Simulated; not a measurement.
# CeO2 (Fm-3m): the gap under strain at three levels

Aim: how the gap of CeO2 (Fm-3m) follows strain, by a semilocal functional, a hybrid and G0W0.

Calculated with an electronic-structure code; a semilocal functional, HSE06 and G0W0, plane waves, PAW.

Most raw output is cut from this account.

In doubt: the elements are of a kind flagged for part-filled d or f shells, though by formal charges that shell is empty here, so the flag may not apply.

### 1. The structure

The structure is cubic, space group Fm-3m (No. 225). The conventional cell has a = 5.407 Å, b = 5.407 Å, c = 5.407 Å, α = 90.00°, β = 90.00°, γ = 90.00°. Nearest to Ce lie 8 O at 2.34 Å. Nearest to O lie 4 Ce at 2.34 Å. Farther neighbours and most contacts between anions are not listed.

The start is a cell from the Crystallography Open Database. Spin-orbit coupling is left out unless a step names it.

### 2. Unstrained: relaxing the ions

Gaps follow bond lengths, so the structure is brought to rest first.

This step: DFT, PBE, plane waves, PAW; PAW set soft_1.

Contents of input.yaml:

```yaml
crystal:
  lattice:
    - [0.0, 2.70365, 2.70365]
    - [2.70365, 0.0, 2.70365]
    - [2.70365, 2.70365, 0.0]
  atoms:
    - { symbol: Ce, position: [0.0, 0.0, 0.0] }
    - { symbol: O, position: [0.25, 0.25, 0.25] }
    - { symbol: O, position: [0.75, 0.75, 0.75] }
kpoints:
  mp_grid: { grid: [6, 6, 6] }
hamiltonian:
  xc: pbe
  pseudopotentials: { kind: paw, paw: { folder: soft_1 } }
scf:
  occupations: { method: fermi_dirac, width: 0.02 }
relax:
  f_tol: 0.01
output:
  write_density: true
  write_potential: true
  elf: true
  volumetric_format: npy
```

Launch:

```
> dft run input.yaml --threads 3 --pin off --max-ram 92160MiB --backend cuda --events-out ev --progress --plain --runs-dir out --devices 1 --max-vram 13GiB
```

Wall time 6.2 s (1 × NVIDIA H100 80GB HBM3 (shared by 6 runs) with 3 threads of AMD EPYC 7R13 (Zen 3), shared host); peak memory 0.95 GiB; 4.1 s of CPU time.

The forces vanish from the start, and no atom moves.

### 3. Unstrained: PBE

input.yaml, the sections that differ from step 2:

```yaml
kpoints:
  mp_grid: { grid: [8, 8, 8] }
  band_path:
    path:
      - [0.0, 0.0, 0.0]
      - [0.5, 0.0, 0.5]
      - [0.625, 0.25, 0.625]
      - [0.375, 0.375, 0.75]
      - [0.5, 0.5, 0.5]
      - [0.5, 0.25, 0.75]
      - [0.2625, 0.2625, 0.525]
    npoints: 1
scf:
  occupations: { method: fermi_dirac, width: 0.02 }
  n_extra_bands: 5
output:
  eigenvalues: true
  forces: true
  stress: true
# crystal, hamiltonian: as in step 2
# relax: removed
```

It took 12 s on 1 × NVIDIA H100 80GB HBM3 (shared by 6 runs) with 3 threads; peak memory 0.91 GiB.

Numbers from this step:

```yaml
pressure: 5.879 GPa
gap: 1.958 eV
valence_top_at: k = (0.263, 0.263, 0.525)
conduction_bottom_at: L
least_direct_gap: 2.056 eV
```

The gap is indirect, with the least direct gap 0.10 eV higher. The pressure of 6 GPa says that this functional would expand the cell; it is kept.

### 4. Unstrained: G0W0

Now the one-shot GW correction: screening in the RPA, then the self-energy of the levels asked for. This step takes PAW set soft_1 files.

This step: G0W0 on PBE, plane waves, PAW; PAW set soft_1.

input.yaml, the sections that differ from step 3:

```yaml
kpoints:
  mp_grid: { grid: [6, 6, 6] }
scf:
  occupations: { method: fixed }
gw:
  n_empty_bands: 148
  ecut_chi: 140
  qp_bands: [v2, c2]
  qp_kpoints: band_edges
  screening: { model: contour_deformation }
# crystal, hamiltonian: as in step 3
# output: removed
```

The job ended after 23 s (1 × NVIDIA H100 80GB HBM3 (shared by 6 runs) with 3 threads; peak memory 1.1 GiB; 36 s of CPU time).

This step gave:

```yaml
bands_summed: 160
rpa_eps_infinity_on_this_mesh_eigenvalues: 7.605, 7.605, 7.605
plane_waves_in_the_screening_matrix: 169
q_points_in_the_mesh: 216
g0w0_gap_on_the_mesh: 3.846 eV
k_of_the_valence_top: 0, 0.1667, -0.1667
k_of_the_conduction_bottom: 0, 0, -0.5
starting_gap_on_the_mesh: 2.082 eV
z_at_the_valence_top: 0.6826
z_at_the_conduction_bottom: 0.5793
least_direct_g0w0_gap_on_the_computed_points: 3.936 eV
```

The gap on the mesh goes from 2.08 eV to 3.85 eV, a correction of +1.76 eV, though a band edge has moved to another state. The program marks an edge row as in doubt. The start differs from the 1.96 eV found before because this mesh misses an edge.

### 5. Unstrained: HSE06

The screened hybrid is the usual rung above semilocal functionals: a quarter of exact exchange, cut off beyond a few ångström.

This step: DFT, HSE06, plane waves, PAW; PAW set soft_1.

Contents of input.yaml:

```yaml
crystal:
  lattice:
    - [0.0, 2.70365, 2.70365]
    - [2.70365, 0.0, 2.70365]
    - [2.70365, 2.70365, 0.0]
  atoms:
    - { symbol: Ce, position: [0.0, 0.0, 0.0] }
    - { symbol: O, position: [0.25, 0.25, 0.25] }
    - { symbol: O, position: [0.75, 0.75, 0.75] }
kpoints:
  mp_grid: { grid: [4, 4, 4] }
  band_path:
    path:
      - [0.0, 0.0, 0.0]
      - [0.5, 0.0, 0.5]
      - [0.625, 0.25, 0.625]
      - [0.375, 0.375, 0.75]
      - [0.5, 0.5, 0.5]
      - [0.5, 0.25, 0.75]
      - [0.2625, 0.2625, 0.525]
    npoints: 1
hamiltonian:
  xc: hse06
  pseudopotentials: { kind: paw, paw: { folder: soft_1 } }
scf:
  occupations: { method: fixed }
  n_extra_bands: 5
output:
  eigenvalues: true
  write_density: true
  write_potential: true
  elf: true
  volumetric_format: npy
```

It took 12 s on 1 × NVIDIA H100 80GB HBM3 (shared by 6 runs) with 3 threads; peak memory 1 GiB; 17 s of CPU time.

This step gave:

- gap: 3.586 eV
- valence top at: k = (0.263, 0.263, 0.525)
- conduction bottom at: L
- least direct gap: 3.748 eV
- exact-exchange fraction: 0.25

The gap stands +1.63 eV against PBE.

### 6. Hydrostatic +1.0 %: relaxing the ions

This step: DFT, PBE, plane waves, PAW; PAW set soft_1.

The cell differs from the one that the last finished run ended in (a 3.824 → 3.862 Å, b 3.824 → 3.862 Å, c 3.824 → 3.862 Å).

Contents of input.yaml:

```yaml
crystal:
  lattice:
    - [0.0, 2.7306865, 2.7306865]
    - [2.7306865, 0.0, 2.7306865]
    - [2.7306865, 2.7306865, 0.0]
  atoms:
    - { symbol: Ce, position: [0.0, 0.0, 0.0] }
    - { symbol: O, position: [0.25, 0.25, 0.25] }
    - { symbol: O, position: [0.75, 0.75, 0.75] }
kpoints:
  mp_grid: { grid: [6, 6, 6] }
hamiltonian:
  xc: pbe
  pseudopotentials: { kind: paw, paw: { folder: soft_1 } }
scf:
  occupations: { method: fermi_dirac, width: 0.02 }
relax:
  f_tol: 0.01
```

Elapsed: 4.7 s, on 1 × NVIDIA H100 80GB HBM3 (shared by 6 runs) with 3 threads; peak memory 0.93 GiB.

The forces vanish from the start, and no atom moves.

### 7. Hydrostatic +1.0 %: PBE

input.yaml, the sections that differ from step 6:

```yaml
kpoints:
  mp_grid: { grid: [8, 8, 8] }
  band_path:
    path:
      - [0.0, 0.0, 0.0]
      - [0.5, 0.0, 0.5]
      - [0.625, 0.25, 0.625]
      - [0.375, 0.375, 0.75]
      - [0.5, 0.5, 0.5]
      - [0.5, 0.25, 0.75]
      - [0.2625, 0.2625, 0.525]
    npoints: 1
scf:
  occupations: { method: fermi_dirac, width: 0.02 }
  n_extra_bands: 5
output:
  eigenvalues: true
  forces: true
  stress: true
  write_density: true
  write_potential: true
  elf: true
  volumetric_format: npy
# crystal, hamiltonian: as in step 6
# relax: removed
```

The job ended after 7.4 s (1 × NVIDIA H100 80GB HBM3 (shared by 6 runs) with 3 threads; peak memory 0.93 GiB).

Numbers from this step:

```
pressure             : 0.3036 GPa
gap                  : 1.872 eV
valence top at       : k = (0.263, 0.263, 0.525)
conduction bottom at : L
least direct gap     : 1.963 eV
```

The gap is indirect, with the least direct gap 0.09 eV higher.

### 8. Hydrostatic +1.0 %: G0W0

This step: G0W0 on PBE, plane waves, PAW; PAW set soft_1.

input.yaml, the sections that differ from step 7:

```yaml
kpoints:
  mp_grid: { grid: [6, 6, 6] }
scf:
  occupations: { method: fixed }
gw:
  n_empty_bands: 148
  ecut_chi: 140
  qp_bands: [v2, c2]
  qp_kpoints: band_edges
  screening: { model: contour_deformation }
# crystal, hamiltonian: as in step 7
# output: removed
```

The job ended after 15 s (1 × NVIDIA H100 80GB HBM3 (shared by 6 runs) with 3 threads; peak memory 1.1 GiB).

This step gave:

```yaml
bands_summed: 160
rpa_eps_infinity_on_this_mesh_eigenvalues: 7.742, 7.742, 7.742
plane_waves_in_the_screening_matrix: 169
g0w0_gap_on_the_mesh: 3.660 eV
k_of_the_valence_top: 0, 0.1667, -0.1667
k_of_the_conduction_bottom: 0, 0, -0.5
starting_gap_on_the_mesh: 1.989 eV
least_direct_g0w0_gap_on_the_computed_points: 3.763 eV
```

The gap on the mesh goes from 1.99 eV to 3.66 eV, a correction of +1.67 eV, though a band edge has moved to another state. The program marks an edge row as in doubt. The start differs from the 1.87 eV found before because this mesh misses an edge.

### 9. Hydrostatic +1.0 %: HSE06

This step: DFT, HSE06, plane waves, PAW; PAW set soft_1.

Contents of input.yaml:

```yaml
crystal:
  lattice:
    - [0.0, 2.7306865, 2.7306865]
    - [2.7306865, 0.0, 2.7306865]
    - [2.7306865, 2.7306865, 0.0]
  atoms:
    - { symbol: Ce, position: [0.0, 0.0, 0.0] }
    - { symbol: O, position: [0.25, 0.25, 0.25] }
    - { symbol: O, position: [0.75, 0.75, 0.75] }
kpoints:
  mp_grid: { grid: [4, 4, 4] }
  band_path:
    path:
      - [0.0, 0.0, 0.0]
      - [0.5, 0.0, 0.5]
      - [0.625, 0.25, 0.625]
      - [0.375, 0.375, 0.75]
      - [0.5, 0.5, 0.5]
      - [0.5, 0.25, 0.75]
      - [0.2625, 0.2625, 0.525]
    npoints: 1
hamiltonian:
  xc: hse06
  pseudopotentials: { kind: paw, paw: { folder: soft_1 } }
scf:
  occupations: { method: fixed }
  n_extra_bands: 5
output:
  eigenvalues: true
```

Elapsed: 13 s, on 1 × NVIDIA H100 80GB HBM3 (shared by 6 runs) with 3 threads; peak memory 1.1 GiB.

Numbers from this step:

```
gap                  : 3.459 eV
valence top at       : k = (0.263, 0.263, 0.525)
conduction bottom at : L
least direct gap     : 3.613 eV
```

The gap stands +1.59 eV against PBE.

### 10. Hydrostatic -1.0 %: relaxing the ions

This step: DFT, PBE, plane waves, PAW; PAW set soft_1.

The cell differs from the one that the last finished run ended in (a 3.862 → 3.785 Å, b 3.862 → 3.785 Å, c 3.862 → 3.785 Å).

Contents of input.yaml:

```yaml
crystal:
  lattice:
    - [0.0, 2.6766135, 2.6766135]
    - [2.6766135, 0.0, 2.6766135]
    - [2.6766135, 2.6766135, 0.0]
  atoms:
    - { symbol: Ce, position: [0.0, 0.0, 0.0] }
    - { symbol: O, position: [0.25, 0.25, 0.25] }
    - { symbol: O, position: [0.75, 0.75, 0.75] }
kpoints:
  mp_grid: { grid: [6, 6, 6] }
hamiltonian:
  xc: pbe
  pseudopotentials: { kind: paw, paw: { folder: soft_1 } }
scf:
  occupations: { method: fermi_dirac, width: 0.02 }
relax:
  f_tol: 0.01
```

Run time: 3.4 s. Hardware: 1 × NVIDIA H100 80GB HBM3 (shared by 6 runs) with 3 threads; peak memory 0.93 GiB; 2.8 s of CPU time.

The forces vanish from the start, and no atom moves.

### 11. Hydrostatic -1.0 %: PBE

input.yaml, the sections that differ from step 10:

```yaml
kpoints:
  mp_grid: { grid: [8, 8, 8] }
  band_path:
    path:
      - [0.0, 0.0, 0.0]
      - [0.5, 0.0, 0.5]
      - [0.625, 0.25, 0.625]
      - [0.375, 0.375, 0.75]
      - [0.5, 0.5, 0.5]
      - [0.5, 0.25, 0.75]
      - [0.2625, 0.2625, 0.525]
    npoints: 1
scf:
  occupations: { method: fermi_dirac, width: 0.02 }
  n_extra_bands: 5
output:
  eigenvalues: true
  forces: true
  stress: true
# crystal, hamiltonian: as in step 10
# relax: removed
```

It took 8 s on 1 × NVIDIA H100 80GB HBM3 (shared by 6 runs) with 3 threads; peak memory 0.92 GiB; 6.8 s of CPU time.

This step gave:

- pressure: 12.29 GPa
- gap: 2.045 eV
- valence top at: k = (0.263, 0.263, 0.525)
- conduction bottom at: L
- least direct gap: 2.151 eV

The gap is indirect, with the least direct gap 0.11 eV higher. The pressure of 12 GPa says that this functional would expand the cell; it is kept.

### 12. Hydrostatic -1.0 %: G0W0

This step: G0W0 on PBE, plane waves, PAW; PAW set soft_1.

input.yaml, the sections that differ from step 11:

```yaml
kpoints:
  mp_grid: { grid: [6, 6, 6] }
scf:
  occupations: { method: fixed }
gw:
  n_empty_bands: 148
  ecut_chi: 140
  qp_bands: [v2, c2]
  qp_kpoints: band_edges
  screening: { model: contour_deformation }
# crystal, hamiltonian: as in step 11
# output: removed
```

Run time: 13 s. Hardware: 1 × NVIDIA H100 80GB HBM3 (shared by 6 runs) with 3 threads; peak memory 1.1 GiB; 21 s of CPU time.

Numbers from this step:

```
bands summed                                 : 160
RPA ε∞ on this mesh (eigenvalues)            : 7.493, 7.493, 7.493
plane waves in the screening matrix          : 137
G0W0 gap on the mesh                         : 4.029 eV
k of the valence top                         : 0.1667, 0.3333, -0.5
k of the conduction bottom                   : 0, 0, -0.5
starting gap on the mesh                     : 2.176 eV
least direct G0W0 gap on the computed points : 4.110 eV
```

The gap on the mesh goes from 2.18 eV to 4.03 eV, a correction of +1.85 eV. The program marks an edge row as in doubt. Between the two edge states, bare exchange in place of the xc potential would open the gap by 17.11 eV, and correlation takes back 15.26 eV. The start differs from the 2.05 eV found before because this mesh misses an edge.

### 13. Hydrostatic -1.0 %: HSE06

This step: DFT, HSE06, plane waves, PAW; PAW set soft_1.

Contents of input.yaml:

```yaml
crystal:
  lattice:
    - [0.0, 2.6766135, 2.6766135]
    - [2.6766135, 0.0, 2.6766135]
    - [2.6766135, 2.6766135, 0.0]
  atoms:
    - { symbol: Ce, position: [0.0, 0.0, 0.0] }
    - { symbol: O, position: [0.25, 0.25, 0.25] }
    - { symbol: O, position: [0.75, 0.75, 0.75] }
kpoints:
  mp_grid: { grid: [4, 4, 4] }
  band_path:
    path:
      - [0.0, 0.0, 0.0]
      - [0.5, 0.0, 0.5]
      - [0.625, 0.25, 0.625]
      - [0.375, 0.375, 0.75]
      - [0.5, 0.5, 0.5]
      - [0.5, 0.25, 0.75]
      - [0.2625, 0.2625, 0.525]
    npoints: 1
hamiltonian:
  xc: hse06
  pseudopotentials: { kind: paw, paw: { folder: soft_1 } }
scf:
  occupations: { method: fixed }
  n_extra_bands: 5
output:
  eigenvalues: true
```

It took 11 s on 1 × NVIDIA H100 80GB HBM3 (shared by 6 runs) with 3 threads; peak memory 1 GiB.

This step gave:

* gap: 3.714 eV
* valence top at: k = (0.263, 0.263, 0.525)
* conduction bottom at: L
* least direct gap: 3.884 eV

The gap stands +1.67 eV against PBE.

### 14. Uniaxial along z +2.0 %: relaxing the ions

This step: DFT, PBE, plane waves, PAW; PAW set soft_1.

The cell differs from the one that the last finished run ended in (a 3.785 → 3.862 Å, b 3.785 → 3.862 Å, c 3.785 → 3.824 Å, α 60.0 → 60.3°, β 60.0 → 60.3°, γ 60.0 → 59.3°).

Contents of input.yaml:

```yaml
crystal:
  lattice:
    - [0.0, 2.70365, 2.757723]
    - [2.70365, 0.0, 2.757723]
    - [2.70365, 2.70365, 0.0]
  atoms:
    - { symbol: Ce, position: [0.0, 0.0, 0.0] }
    - { symbol: O, position: [0.25, 0.25, 0.25] }
    - { symbol: O, position: [0.75, 0.75, 0.75] }
kpoints:
  mp_grid: { grid: [6, 6, 6] }
hamiltonian:
  xc: pbe
  pseudopotentials: { kind: paw, paw: { folder: soft_1 } }
scf:
  occupations: { method: fermi_dirac, width: 0.02 }
relax:
  f_tol: 0.01
output:
  write_density: true
  write_potential: true
  elf: true
  volumetric_format: npy
```

Wall time 4.9 s (1 × NVIDIA H100 80GB HBM3 (shared by 6 runs) with 3 threads); peak memory 0.95 GiB; 5 s of CPU time.

The forces vanish from the start, and no atom moves.

### 15. Uniaxial along z +2.0 %: PBE

input.yaml, the sections that differ from step 14:

```yaml
kpoints:
  mp_grid: { grid: [8, 8, 8] }
  band_path:
    path:
      - [0.0, 0.0, 0.0]
      - [0.5, 0.0, 0.5]
      - [0.625, 0.25, 0.625]
      - [0.375, 0.375, 0.75]
      - [0.5, 0.5, 0.5]
      - [0.5, 0.25, 0.75]
      - [0.2625, 0.2625, 0.525]
    npoints: 1
scf:
  occupations: { method: fermi_dirac, width: 0.02 }
  n_extra_bands: 5
output:
  eigenvalues: true
  forces: true
  stress: true
# crystal, hamiltonian: as in step 14
# relax: removed
```

It took 3.2 s on 1 × NVIDIA H100 80GB HBM3 (shared by 6 runs) with 3 threads; peak memory 0.93 GiB.

This step gave:

| Item | Value |
| --- | --- |
| pressure | 2.099 GPa |
| gap | 1.893 eV |
| valence top at | k = (0.000, 0.250, -0.250) |
| conduction bottom at | L |
| least direct gap | 1.997 eV |

The gap is indirect, with the least direct gap 0.10 eV higher.

### 16. Uniaxial along z +2.0 %: G0W0

This step: G0W0 on PBE, plane waves, PAW; PAW set soft_1.

input.yaml, the sections that differ from step 15:

```yaml
kpoints:
  mp_grid: { grid: [6, 6, 6] }
scf:
  occupations: { method: fixed }
gw:
  n_empty_bands: 148
  ecut_chi: 140
  qp_bands: [v2, c2]
  qp_kpoints: band_edges
  screening: { model: contour_deformation }
# crystal, hamiltonian: as in step 15
# output: removed
```

It took 33 s on 1 × NVIDIA H100 80GB HBM3 (shared by 6 runs) with 3 threads; peak memory 1.2 GiB; 56 s of CPU time.

Numbers from this step:

```
bands summed                                 : 160
RPA ε∞ on this mesh (eigenvalues)            : 7.666, 7.666, 7.786
plane waves in the screening matrix          : 169
G0W0 gap on the mesh                         : 3.676 eV
k of the valence top                         : 0, 0.1667, -0.1667
k of the conduction bottom                   : 0, 0, -0.5
starting gap on the mesh                     : 1.968 eV
least direct G0W0 gap on the computed points : 3.762 eV
```

The gap on the mesh goes from 1.97 eV to 3.68 eV, a correction of +1.71 eV, though a band edge has moved to another state. The program marks an edge row as in doubt. The start differs from the 1.89 eV found before because this mesh misses an edge.

### 17. Uniaxial along z +2.0 %: HSE06

This step: DFT, HSE06, plane waves, PAW; PAW set soft_1.

Contents of input.yaml:

```yaml
crystal:
  lattice:
    - [0.0, 2.70365, 2.757723]
    - [2.70365, 0.0, 2.757723]
    - [2.70365, 2.70365, 0.0]
  atoms:
    - { symbol: Ce, position: [0.0, 0.0, 0.0] }
    - { symbol: O, position: [0.25, 0.25, 0.25] }
    - { symbol: O, position: [0.75, 0.75, 0.75] }
kpoints:
  mp_grid: { grid: [4, 4, 4] }
  band_path:
    path:
      - [0.0, 0.0, 0.0]
      - [0.5, 0.0, 0.5]
      - [0.625, 0.25, 0.625]
      - [0.375, 0.375, 0.75]
      - [0.5, 0.5, 0.5]
      - [0.5, 0.25, 0.75]
      - [0.2625, 0.2625, 0.525]
    npoints: 1
hamiltonian:
  xc: hse06
  pseudopotentials: { kind: paw, paw: { folder: soft_1 } }
scf:
  occupations: { method: fixed }
  n_extra_bands: 5
output:
  eigenvalues: true
```

It took 16 s on 1 × NVIDIA H100 80GB HBM3 (shared by 6 runs) with 3 threads; peak memory 1.1 GiB.

Numbers from this step:

```yaml
gap: 3.482 eV
valence_top_at: k = (0.000, 0.250, -0.250)
conduction_bottom_at: L
least_direct_gap: 3.659 eV
```

The gap stands +1.59 eV against PBE.

(Part 1 of 2 ends here.)

[Paths, hosts, dates, memory and timing lines, banners, echoed tables and standing remarks are left out of the program output.]

[Logs are printed without paths, hosts, clocks, repeated set-up lines and the standing remarks that a program may print on its own settings, such as how far it seeks lower states.]

[Runs of the session that timed out or met a known fault of the program may be left out.]

[Cells called generated may have been cut or substituted from an entry of the Crystallography Open Database or the Materials Project.]

[Hosts, paths, dates, database ids (printed as entryN), source tags and the programs' standing remarks are cut or masked in the printed files.]
